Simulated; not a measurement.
**Polymorphs of Cs4In**

All numbers below come from DFT PBE, scalar-relativistic, plane waves, PAW. Settings: cutoff 420 eV, Γ-centred meshes spaced at most about 0.3 Å⁻¹, and about 0.25 Å⁻¹ or finer for metals (2π included), Gaussian smearing. No spin polarisation.

Energies over the elements count from the elements' standard structures at the same level, with no fitted energy shifts.

These are static total energies at zero pressure. The comparison covers the computed candidates alone.

Invented guesses were relaxed alike, and ends that match in structure were merged. ΔE counts from the first row. Coordination counts all near atoms (those within 1.25 times the shortest distance at each site; a plus sign parts nearer from farther groups). The ends were matched against large subsets of the Crystallography Open Database and the Materials Project, so a missing match doesn't prove that a structure is unreported.

| # | reached from | type and space group | atoms | Å³/atom | coordination | ΔE (meV/atom) | gap on mesh (eV) | in databases |
| --- | --- | --- | --- | --- | --- | --- | --- | --- |
| 1 | random cell | Im-3m (No. 229) | 5 | 90.0 | Cs 2+6, In 8 | 0 | 0.00 | no match |
| 2 | SnI4 type (P-43m) | P-43m (No. 215) | 5 | 98.1 | Cs 1, In 4 | 87 | 0.00 | no match |
| 3 | SO4 type (F-43m) | F-43m (No. 216) | 5 | 213.6 | Cs 1, In 4 | 266 | 0.00 | no match |

The lowest: Space group Im-3m (No. 229), cubic, a = 9.654 Å. Cs is surrounded by 2 In at 4.18 Å and 6 Cs at 4.83 Å; In is surrounded by 8 Cs at 4.18 Å. Its energy over the elements is +0.08 eV/atom. The separate elements lie lower, so it is unstable against them. An observed structure of this formula, if there is one, may be missing.

Space group Im-3m (No. 229). a = 9.654 Å, b = 9.654 Å, c = 9.654 Å, α = 90.00°, β = 90.00°, γ = 90.00°
```
atom  site  symmetry       x       y       z
  Cs    8c      .-3m  0.2500  0.2500  0.2500
  In    2a      m-3m  0.0000  0.0000  0.0000
```

The second: Space group P-43m (No. 215), cubic, a = 7.886 Å. Cs is surrounded by 1 In at 3.70 Å and 3 Cs at 5.11 Å; around In lie 4 Cs at 3.70 Å. Counting all near atoms, the first has Cs 2+6, In 8 and the second has Cs 1, In 4. Cells relaxed within their symmetry can be saddle points.

```xyz
5
Lattice="7.8862 0.0000 0.0000 0.0000 7.8862 0.0000 0.0000 0.0000 7.8862" Properties=species:S:1:pos:R:3 pbc="T T T"
Cs    2.1364    5.7498    5.7498
Cs    5.7498    2.1364    5.7498
Cs    5.7498    5.7498    2.1364
Cs    2.1364    2.1364    2.1364
In    0.0000    0.0000    0.0000
```

Some types were kept out of the candidates beforehand, so the set may lack a known form.
